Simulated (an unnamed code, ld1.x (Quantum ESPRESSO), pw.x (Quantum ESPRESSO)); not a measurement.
## What a changed setting does to a pw.x run (fcc Al)

Potential: norm-conserving Troullier–Martins (Kleinman–Bylander form), ld1.x (Quantum ESPRESSO) 7.5, PBEsol; core [Ne], reference 3s2 3p1; waves: 3s (bound): rc 2.00 bohr; 3p (bound): rc 2.90 bohr; 3d channel at -0.2 Ry: rc 2.30 bohr; local part: all-electron potential smoothed inside 1.95 bohr (lloc = -2); core correction: none.

The reference run (k-mesh 14³, cutoffs 40/160 Ry, Fermi–Dirac 0.01 Ry, mixing_beta 0.4, conv_thr 1e-9, no spin) gives -0.28 GPa at 16.207 Å³/atom, where all-electron LAPW gives -0.16 GPa. This run, with its own iteration cap, changes ecutrho/ecutwfc to 1, a wrong or extreme entry chosen on purpose.

```
&control
  calculation='scf', prefix='x', pseudo_dir='./', outdir='./tmp', tstress=.true., disk_io='none'
/
&system
  ibrav=0, nat=1, ntyp=1, ecutwfc=40, ecutrho=40, nbnd=8,
  occupations='smearing', smearing='fd', degauss=0.01
/
&electrons
  conv_thr=1e-09, mixing_beta=0.4, electron_maxstep=70
/
ATOMIC_SPECIES
Al 1.0 Al.UPF
CELL_PARAMETERS angstrom
  0.00000000 2.00858807 2.00858807
  2.00858807 0.00000000 2.00858807
  2.00858807 2.00858807 0.00000000
ATOMIC_POSITIONS crystal
Al 0.0000 0.0000 0.0000
K_POINTS automatic
14 14 14 0 0 0
```

```bash
pw.x < Al.scf.in > Al.scf.out
```

Question: How does the run end?

Answer: It stops with "set_cutoff: ecutrho <= ecutwfc?!?".

```
Error in routine set_cutoff (1):
     ecutrho <= ecutwfc?!?
```

One of the runs behind this needed 3.2 s on one thread of Arm Neoverse V1. The host was shared with other jobs, which can slow a run.
